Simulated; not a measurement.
Two states of VO

```yaml
crystal:
  lattice:
    - [4.31942, 2.15971, 2.15971]
    - [2.15971, 4.31942, 2.15971]
    - [2.15971, 2.15971, 4.31942]
  atoms:
    - { symbol: V, position: [0.00000, 0.00000, 0.00000] }
    - { symbol: V, position: [0.50000, 0.50000, 0.50000] }
    - { symbol: O, position: [0.25000, 0.25000, 0.25000] }
    - { symbol: O, position: [0.75000, 0.75000, 0.75000] }
```

The numbers come from plane-wave PAW DFT: PBE, with U_eff = 6.38 eV on V d (all-electron-ortho-atomic projectors), 420 eV, 7×7×7 (shifted by 0.5, 0.5, 0.5 steps) k points, fermi-dirac occupations (width 0.1 eV). Nothing was relaxed.

State A: V1 up, V2 up (collinear spin). State B: V1 down, V2 up (collinear spin).

Which state is lower, and how do they differ?

State B is lower by 78.8 meV an atom at zero smearing.

```tsv
state	free energy (meV/atom)	largest moment in a small sphere (μB)	net moment (μB/cell)	gap on mesh (eV)	pressure (GPa)	largest force (eV/Å)
A	78.8	2.31	6.00	2.75	24.5	0.00
B	0.0	2.29	0.00	3.67	20.5	0.00
```

Origin: a known structure type with other elements, at an estimated volume, so it need not be a known compound. Caveats: atoms or cell far from equilibrium; an odd or shifted mesh can miss the band edges, so this level's true gap may be smaller.

Time and hardware: of two timed runs behind this (inputs of 4 atoms), the shorter needed 32 s of wall time and the longer 34 s, on one thread (processor not recorded). The program was a development build.
